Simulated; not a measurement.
An input:

```yaml
crystal:
  lattice:
    - [2.3358020843, 0.0, 0.0]
    - [0.0, 2.3358020843, 0.0]
    - [0.0, 0.0, 3.8960474796]
  atoms:
    - { symbol: Co, position: [0.0, 0.0, 0.0], spin: 1.873 }
    - { symbol: Co, position: [0.5, 0.5, 0.5], spin: -1.873 }
hamiltonian:
  xc: r2scan
  pseudopotentials:
    kind: paw
    paw:
      Co: "pseudopotentials/Co.paw"
basis:
  ecutwfc: 500
  fft_grid_basis: typed
kpoints:
  mp_grid: { grid: [15, 15, 9], shift: [0, 0, 0] }
magnetization:
  spin_polarized: true
scf:
  occupations: { method: fermi_dirac, width: 0.05 }
  lower_state_search: "off"
output:
  stress: true
```

and its output:

```
Engine: dft, x86_64-unknown-linux-gnu
Pseudopotentials: kind: paw
Pseudopotential: Co, paw, valence charge 17, recommended cutoff 500 eV (meta_gga) 
Functional definition: r2SCAN
  parameter k0 = 0.174
  parameter k1 = 0.065
  parameter a1 = 4.9479
  exchange = r2scan_x(k0 = k0, k1 = k1, a1 = a1)
  correlation = r2scan_c
Crystal: 2 atoms, lattice volume = 21.257 Å³
Basis set: ecut = 500 eV, 539 PW (Γ), exchange–correlation on 72×72×120 points (64 copies of the dense FFT grid, shifted against one another)
Bands: 23, of which v1, the nominal top of the filled ones, is band 17 counted from 1 (16 counted from 0)
Symmetry: 16 space group operations
Space group: P4/mmm (ITA 123), of the structure as read, at distance tolerance 2.8e-5 Å
Magnetic group: BNS 123.350 (UNI 1010), of the structure as read, at distance tolerance 2.8e-5 Å
k-points: 180 of 2025
Non-local potential: Co, projectors of the file, l = 0: 3, l = 1: 2, l = 2: 3, l = 3: 1
PAW form: soft (Blöchl's): semilocal exchange-correlation on the pseudo side does not see the compensation charge
PAW frozen core: Co, regenerated for the run's functional (the file was generated under x = pbe(κ = 0.804, μ = 0.2195149727645171), c = pbe(β = 0.06672455060314922))
PAW one-centre angular grid: Co, 590 points (default); XC on 160 Gauss nodes
Initial density: superposition of atomic densities (chi_scale 0.1, normalization cell)
Starting moments: Σ|m| = 3.746 μB on 2 of 2 sites
Starting magnetic order: antiferromagnet; a translation exchanges its spin sublattices: spin-degenerate at every k-point
Initial wavefunctions: pseudopotential atomic-orbital guess
Functional: x = r2scan, c = r2scan; τ floored in thin density (d = 2e-4 eV/Å³)
iter 1 solved again at ethr=5.00e-4 eV; its pass at ethr=3.10e-3 eV (dr2=1.70e-1 eV) is discarded
SCF iter   1: F=-10262.159726 eV  HF=-10261.936803 eV  |F-HF|=2.23e-1  |Δ(HF+E_count)|=         —  Δρ=3.17e-2 (↑3.17e-2 ↓3.17e-2)  dr2=1.70e-1  dr2_τ=7.78e-2  dr2_m=1.10e-1  M=0.000 μB ∫|m|=3.412 μB  β_m=1.00  ethr=5.00e-4  ⟨swp⟩=1.1  Hψ=23004  notcnv=0
SCF iter   2: F=-10262.298219 eV  HF=-10262.159179 eV  |F-HF|=1.39e-1  |Δ(HF+E_count)|=   2.22e-1  Δρ=1.39e-2 (↑1.39e-2 ↓1.39e-2)  dr2=2.74e-2  dr2_τ=2.33e-3  dr2_m=1.16e-2  M=0.000 μB ∫|m|=3.467 μB  β_m=1.00  ethr=4.99e-4  ⟨swp⟩=2.7  Hψ=7766  notcnv=0  κ⁻¹=1.0e0(r=1)
SCF iter   3: F=-10262.339055 eV  HF=-10262.228288 eV  |F-HF|=1.11e-1  |Δ(HF+E_count)|=   6.91e-2  Δρ=1.06e-2 (↑1.06e-2 ↓1.06e-2)  dr2=1.42e-2  dr2_τ=4.30e-4  dr2_m=5.22e-3  M=0.000 μB ∫|m|=3.519 μB  β_m=1.00  ethr=8.07e-5  ⟨swp⟩=2.3  Hψ=8827  notcnv=0  defer=10  κ⁻¹=9.3e-3(r=2)
...
SCF iter  12: F=-10262.414491 eV  HF=-10262.411047 eV  |F-HF|=3.44e-3  |Δ(HF+E_count)|=   2.73e-3  Δρ=2.06e-3 (↑2.06e-3 ↓2.06e-3)  dr2=2.70e-4  dr2_τ=1.53e-5  dr2_m=4.97e-4  M=0.000 μB ∫|m|=3.713 μB  β_m=0.30  ethr=7.62e-7  ⟨swp⟩=2.6  Hψ=7363  notcnv=0  defer=45  κ⁻¹=3.5e-2(r=2)
SCF iter  13: F=-10262.415650 eV  HF=-10262.413869 eV  |F-HF|=1.78e-3  |Δ(HF+E_count)|=   2.82e-3  Δρ=1.73e-3 (↑1.73e-3 ↓1.73e-3)  dr2=1.51e-4  dr2_τ=1.18e-5  dr2_m=3.94e-4  M=0.000 μB ∫|m|=3.724 μB  β_m=0.30  ethr=7.62e-7  ⟨swp⟩=2.5  Hψ=7793  notcnv=0  defer=45  κ⁻¹=3.4e-2(r=3)
SCF iter  14: F=-10262.417323 eV  HF=-10262.417210 eV  |F-HF|=1.13e-4  |Δ(HF+E_count)|=   3.34e-3  Δρ=3.60e-4 (↑3.60e-4 ↓3.60e-4)  dr2=2.73e-6  dr2_τ=7.79e-7  dr2_m=2.10e-5  M=0.000 μB ∫|m|=3.762 μB  β_m=0.30  ethr=4.45e-7  ⟨swp⟩=2.4  Hψ=9251  notcnv=0  defer=45  κ⁻¹=7.9e-4(r=4)
SCF iter  15: F=-10262.417332 eV  HF=-10262.417307 eV  |F-HF|=2.44e-5  |Δ(HF+E_count)|=   9.76e-5  Δρ=2.48e-4 (↑2.48e-4 ↓2.48e-4)  dr2=2.05e-6  dr2_τ=2.99e-7  dr2_m=8.97e-6  M=0.000 μB ∫|m|=3.756 μB  β_m=0.30  ethr=8.02e-9  ⟨swp⟩=2.3  Hψ=8201  notcnv=0  defer=45  κ⁻¹=7.1e-4(r=5)
SCF iter  16: F=-10262.417349 eV  HF=-10262.417342 eV  |F-HF|=7.03e-6  |Δ(HF+E_count)|=   3.49e-5  Δρ=1.01e-4 (↑1.01e-4 ↓1.01e-4)  dr2=5.73e-7  dr2_τ=4.60e-8  dr2_m=1.04e-6  M=0.000 μB ∫|m|=3.755 μB  β_m=0.30  ethr=6.04e-9  ⟨swp⟩=2.1  Hψ=7218  notcnv=0  defer=45  κ⁻¹=3.0e-4(r=6)
SCF iter  17: F=-10262.417353 eV  HF=-10262.417347 eV  |F-HF|=5.58e-6  |Δ(HF+E_count)|=   5.07e-6  Δρ=6.70e-5 (↑6.70e-5 ↓6.70e-5)  dr2=3.03e-7  dr2_τ=3.33e-8  dr2_m=3.79e-7  M=0.000 μB ∫|m|=3.755 μB  β_m=0.30  ethr=1.69e-9  ⟨swp⟩=2.0  Hψ=7153  notcnv=0  defer=45  κ⁻¹=1.3e-4(r=7)
SCF iter  18: F=-10262.417357 eV  HF=-10262.417357 eV  |F-HF|=4.30e-7  |Δ(HF+E_count)|=   9.55e-6  Δρ=1.77e-5 (↑1.77e-5 ↓1.77e-5)  dr2=4.98e-9  dr2_τ=3.23e-9  dr2_m=5.50e-8  M=0.000 μB ∫|m|=3.756 μB  β_m=0.30  ethr=2.94e-10  ⟨swp⟩=2.9  Hψ=17046  notcnv=0  κ⁻¹=1.4e-5(r=8)
SCF iter  19: F=-10262.417357 eV  HF=-10262.417357 eV  |F-HF|=2.04e-7  |Δ(HF+E_count)|=   2.65e-7  Δρ=1.19e-5 (↑1.19e-5 ↓1.19e-5)  dr2=4.04e-9  dr2_τ=1.24e-9  dr2_m=2.26e-8  M=0.000 μB ∫|m|=3.756 μB  β_m=0.30  ethr=1.47e-11  ⟨swp⟩=3.4  Hψ=11367  notcnv=0  κ⁻¹=6.3e-6(r=8)
SCF iter  20: F=-10262.417357 eV  HF=-10262.417357 eV  |F-HF|=1.72e-9  |Δ(HF+E_count)|=   2.59e-7  Δρ=2.20e-6 (↑2.20e-6 ↓2.20e-6)  dr2=1.51e-10  dr2_τ=4.16e-11  dr2_m=7.17e-10  M=0.000 μB ∫|m|=3.756 μB  ethr=1.19e-11  ⟨swp⟩=4.0  Hψ=13435  notcnv=0
SCF 1 converged in 20 iterations: F = -10262.417357 eV  dr2 = 1.51e-10
this state was not tested for a lower state beside it, because the mixer in use, unlike msr1, does not test its closes by its own steps (another_mixer; see scf.mixing.algorithm and scf.lower_state_search)
SCF converged after 20 iterations
Magnetization: 0.0000 μB (17.0000 up, 17.0000 down)
Absolute magnetization: 3.7560 μB (∫|ρ↑−ρ↓|, with the PAW one-centre terms)
Spin contamination: 1.6738 ħ² per cell (⟨S²⟩ above its minimum at these occupations)
Per-site moments (μB) at R_I (Å): [(1.8173466892926253, 0.96351835977375), (-1.8173466892926253, 0.96351835977375)]
Free energy (F): -10262.417357 eV
Harris-Foulkes:  -10262.417357 eV  (|F-HF|=1.72e-9)
Internal energy: -10262.403752 eV  (E = F + TS)
E sigma→0 (E₀):  -10262.410555 eV
Entropy (-TS):   -0.013605 eV (-6.803 meV/atom)
Fermi energy:    19.430361 eV
--- Per-component energies (eV) ---
  E_band       = -522.248727
  E_kinetic    = 908.918536
  E_local      = -5619.724275  (includes V_loc(G=0)·N_el)
  E_nonlocal   = 914.296060
  E_hartree    = 2360.592559
  E_xc         = -315.619381
  E_vxc        = -460.159877  (∫ρ·V_xc dr)
  E_paw        = -3048.535119  (= ΣΔE_a)
  E_vpaw       = -1016.098310  (= ΣTr[D̂ρ^β])
  E_aug_tail   = 0.000071  (compensation charges beyond the density's cutoff)
  E_vtau       = 29.333915  (kinetic-family band-sum trace: ∫τ·v_τ [+ j·A + Jᵃ·Aᵃ] dr)
  E_ewald      = -5461.741790
  E_core_change = -0.590412  (= ΣΔE_core)
  E_smearing   = -0.013605  (= −TS)
  E_closure    = -0.000000  (closes the sum)
  Σ components = -10262.417357   (vs F -10262.417357, Δ=0.00e0)
--- Stress (GPa, compression-positive) ---
        9.079239       0.000000       0.000000
        0.000000       9.079239       0.000000
        0.000000       0.000000       6.927152
  P = ⅓ Tr σ = 8.3619 GPa (83.619 kbar)
```

Command:

```sh
dft run input.yaml --threads 1 --pin off --max-ram 3584MiB --backend cpu --events-out ev --progress --plain --runs-dir out
```

On 1 thread of Intel(R) Xeon(R) Platinum 8259CL CPU @ 2.50GHz (Skylake/Cascade Lake) (shared host) this took about 34 s of wall time and 34 s of CPU time.
